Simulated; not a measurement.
**Sn7Ir3 — Ir-191 nuclear quadrupole resonance**

Cell: a structure deposited in the COD whose atoms were relaxed with PBE, the cell held.

Space group Im-3m (No. 229); a = 9.3529 Å.

```csv
site,Wyckoff,site symmetry,x,y,z
Sn1,12d,-4m.2,0.2500,0.0000,0.5000
Sn7,16f,.3m,0.1651,0.1651,0.1651
Ir,12e,4m.m,0.3425,0.0000,0.0000
```

One atom of each set is listed; the run and its k-mesh use a cell of 20 atoms with edges of 8.10, 8.10, 8.10 Å.

Computed with an electronic-structure code: DFT, r2SCAN, plane waves and PAW, scalar-relativistic, 500 eV cutoff, Γ-centred 5×5×5 k-points, Fermi–Dirac smearing 0.05 eV.

Ir-191: I = 3/2, Q = 816.0 mb (year-2017 value). Static lattice, zero field.

Task: Predict the zero-field Ir-191 lines of each site.

Result: For I = 3/2 there is one line, ν = (|C_Q|/2)(1 + η²/3)^½.

```json
{"site": "Ir", "atoms": "6", "V_zz (10²¹ V/m²)": "0.56", "C_Q (MHz)": "11.0", "η": "0.00", "line frequencies (MHz)": "5.49"}
```

Task: And for Ir-193 (I = 3/2, Q = 751.0 mb) on Ir?

Result: C_Q scales with Q to 10.1 MHz, with lines at 5.05 MHz.

An axis of threefold or higher order runs through Ir, so V_zz lies along it and η is zero.

With no gap above 0.1 eV, as in a metal, the gradients can converge slowly in k. Spin–orbit coupling is left out, which by the program's warning shifts gradients at and beside heavy atoms such as Ir by some per cent, and by up to a factor of two.

Run time: the run behind this (20 atoms in its input) took 4.1 min of wall time on one thread of Intel Xeon Platinum 8488C (Sapphire Rapids), with a peak memory of 2 GiB. The command was `dft run input.yaml --threads 1 --pin off --max-ram 3072MiB --backend cpu --events-out ev --progress --plain --runs-dir out`. The host was shared with other jobs. The program was a development build.
